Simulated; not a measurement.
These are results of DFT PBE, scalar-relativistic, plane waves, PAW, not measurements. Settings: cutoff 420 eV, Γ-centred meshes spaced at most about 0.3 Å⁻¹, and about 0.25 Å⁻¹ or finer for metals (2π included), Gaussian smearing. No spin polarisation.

Temperature and zero-point effects are left out.

Compare these two cells of Cd₃CuO, each relaxed at this level.

A. Space group P4mm (No. 99), tetragonal, a = 3.140 Å, c = 8.697 Å. Around Cd on its first site lie 1 O at 2.22 Å and 8 Cd at 3.10–3.14 Å; Cd on its second site is surrounded by 4 O at 2.37 Å, 4 Cu at 2.89 Å, 4 Cd at 3.14 Å and 1 Cd at 3.50 Å; Cd on its third site has 4 Cu at 2.77 Å, 8 Cd at 3.10–3.14 Å and 1 Cd at 3.50 Å; around Cu lie 1 O at 2.67 Å, 8 Cd at 2.77–2.89 Å and 4 Cu at 3.14 Å; around O lie 1 Cd at 2.22 Å, 4 Cd at 2.37 Å and 1 Cu at 2.67 Å.

B. Space group P4/mmm (No. 123), tetragonal, a = 3.257 Å, c = 8.217 Å. Cd on a site of symmetry 4mm is surrounded by 1 O at 2.55 Å, 4 Cu at 2.78 Å and 5 Cd at 3.12–3.26 Å; Cd on a site of symmetry 4/mmm has 4 O at 2.30 Å; around Cu lie 8 Cd at 2.78 Å and 4 Cu at 3.26 Å; O has 4 Cd at 2.30 Å and 2 Cd at 2.55 Å.

Question: Which would you expect to be lower, and how large is the difference?

Answer: B is lower, by 12 meV/atom. A has space group P4mm (No. 99), 17.1 Å³/atom and no gap on its mesh; B has space group P4/mmm (No. 123), 17.4 Å³/atom and no gap. Counting Cd or Cu atoms around O (for each partner element, those within 1.25 times its shortest distance or 1.15 times the sum of covalent radii, where it is the nearest in units of that sum or under 1.3), A has O 5 and B has O 6. Both come from invented guesses.

For metals, differences of a few meV/atom aren't resolved. A magnetic state wasn't ruled out in cells without spin, among them P4mm, P4/mmm. No Hubbard U is applied to the 3d shell of Cu. Cells relaxed within their symmetry can be saddle points.
